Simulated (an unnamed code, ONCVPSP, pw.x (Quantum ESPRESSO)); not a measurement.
## From atom to crystal: ONCV potential for Mg

| Item | Value |
| --- | --- |
| Element | Mg |
| Generator | ONCVPSP 4.0.1.1 (patched build) |
| Type | optimised norm-conserving Vanderbilt (ONCV) |
| Functional | PBEsol |
| Relativity | scalar-relativistic |
| Frozen core | [Ne] |
| Valence charge | 2 |
| Reference configuration | 3s2 |
| Partial waves | 3s: rc 2.65 bohr, ncon 3, nbas 6, qcut 2.9 1/bohr, 2 projectors, debl 3.7 Ha; p scattering state at 0.04 Ha: rc 2.15 bohr, ncon 4, nbas 9, qcut 3.9 1/bohr, 1 projector; d scattering state at 0.02 Ha: rc 2.75 bohr, ncon 3, nbas 6, qcut 3.6 1/bohr, 2 projectors, debl 1 Ha |
| Local potential | polynomial inside 2.00 bohr (lpopt 1, dvloc0 -1 Ha) |
| Core correction | Teter function, fcfact 2.75, rcfact 1.7 |

Atomic tests: cutoffs needed: 2.9 Ha and 4.2 Ha (the cutoffs (Ha) at which the residual kinetic energy of the hardest occupied pseudo-wave falls to 1 and 0.1 mHa per electron) The cutoffs count occupied waves only; projector 2 of the s channel, the hardest unoccupied one, needs 25 Ha at the loose tolerance.; ghost test: no bound ghost flagged; GHOST(+) flagged for s at 112.8 eV; largest excitation error: -62 meV (all-electron minus pseudo) for 3s0 3p2, out of 4 test configurations.

Crystal test: diamond Mg in pw.x 7.5, no spin, 8³ k-points, Fermi–Dirac smearing 0.01 Ry, cutoffs 50/200 Ry. The reference is all-electron LAPW (unnamed code) with the same functional, mesh and smearing; V0 and B0 come from Birch–Murnaghan fits to the pressures at five volumes. Errors are pseudo minus all-electron; Δ is the rms difference of the E(V) curves that follow from these fits, minima aligned, over ±6 % about the mean V0. Mesh and smearing are coarse, so the numbers serve the comparison and aren't converged zero-temperature values; the lattice is a test structure that the element need not adopt.

```json
{"V (Å³/atom)": "37.049", "P all-electron (GPa)": "0.66", "P pseudo (GPa)": "0.56"}
{"V (Å³/atom)": "38.024", "P all-electron (GPa)": "0.30", "P pseudo (GPa)": "0.19"}
{"V (Å³/atom)": "38.999", "P all-electron (GPa)": "-0.01", "P pseudo (GPa)": "-0.13"}
{"V (Å³/atom)": "39.974", "P all-electron (GPa)": "-0.29", "P pseudo (GPa)": "-0.42"}
{"V (Å³/atom)": "40.949", "P all-electron (GPa)": "-0.54", "P pseudo (GPa)": "-0.67"}
```

All-electron: a0 = 6.780 Å (V0 = 38.96 Å³/atom), B0 = 11.9 GPa.

Pseudopotential: mean pressure error (GPa): -0.12; a0 (Å): 6.758; a0 error (%): -0.32; B0 error (%): +6.4; Δ (meV/atom): 1.0.

At the middle volume, how do free energy and pressure move when the wave cutoff is lowered (ecutrho kept at four times it)?

| cutoff (Ry) | shift of F (meV/atom) | shift of P (GPa) |
| --- | --- | --- |
| 22 | +1.0 | -0.00 |
| 30 | +0.3 | +0.00 |
| 40 | +0.1 | +0.00 |

Input at the middle volume:

```
&control
  calculation='scf', prefix='x', pseudo_dir='./', outdir='./tmp', tstress=.true., disk_io='none'
/
&system
  ibrav=0, nat=2, ntyp=1, ecutwfc=50, ecutrho=200, nbnd=9,
  occupations='smearing', smearing='fd', degauss=0.01
/
&electrons
  conv_thr=1e-09, mixing_beta=0.4, electron_maxstep=70
/
ATOMIC_SPECIES
Mg 1.0 Mg.UPF
CELL_PARAMETERS angstrom
  0.00000000 3.39118246 3.39118246
  3.39118246 0.00000000 3.39118246
  3.39118246 3.39118246 0.00000000
ATOMIC_POSITIONS crystal
Mg 0.0000 0.0000 0.0000
Mg 0.2500 0.2500 0.2500
K_POINTS automatic
8 8 8 0 0 0
```

```bash
pw.x < Mg.scf.in > Mg.scf.out
```

Lines of the output:

```
Message from routine setup:
     using ibrav=0 with symmetry is DISCOURAGED, use correct ibrav instead
     lattice parameter (alat)  =       9.0629  a.u.
     unit-cell volume          =     526.3566 (a.u.)^3
     number of electrons       =         4.00
     number of Kohn-Sham states=            9
     kinetic-energy cutoff     =      50.0000  Ry
     charge density cutoff     =     200.0000  Ry
     scf convergence threshold =      1.0E-09
     Exchange-correlation= PBESOL
     number of k points=    29  Fermi-Dirac smearing, width (Ry)=  0.0100
     iteration #  1     ecut=    50.00 Ry     beta= 0.40
     total energy              =      -4.07828869 Ry
     estimated scf accuracy    <       0.00471155 Ry
     iteration #  2     ecut=    50.00 Ry     beta= 0.40
     total energy              =      -4.07798775 Ry
     estimated scf accuracy    <       0.00138777 Ry
     iteration #  3     ecut=    50.00 Ry     beta= 0.40
     total energy              =      -4.07807769 Ry
     estimated scf accuracy    <       0.00002345 Ry
     iteration #  4     ecut=    50.00 Ry     beta= 0.40
     total energy              =      -4.07807942 Ry
     estimated scf accuracy    <       0.00000172 Ry
     iteration #  5     ecut=    50.00 Ry     beta= 0.40
     total energy              =      -4.07807963 Ry
     estimated scf accuracy    <          1.0E-08 Ry
     iteration #  6     ecut=    50.00 Ry     beta= 0.40
     the Fermi energy is     0.7194 ev
!    total energy              =      -4.07807964 Ry
     estimated scf accuracy    <          9.9E-10 Ry
     smearing contrib. (-TS)   =      -0.00552144 Ry
     The total energy is F=E-TS. E is the sum of the following terms:
     one-electron contribution =       1.50454661 Ry
     hartree contribution      =       0.10635205 Ry
     xc contribution           =      -2.32112431 Ry
     ewald contribution        =      -3.36233255 Ry
     convergence has been achieved in   6 iterations
          total   stress  (Ry/bohr**3)                   (kbar)     P=       -1.32
     Message from routine punch:
     Nothing written, as per user request (disk_io='none')
```

The run at the middle volume (29 k-points, 6 iterations) took about 24 s on one core of a shared host (Neoverse-N1, 64 threads, 124 GiB, load 55).
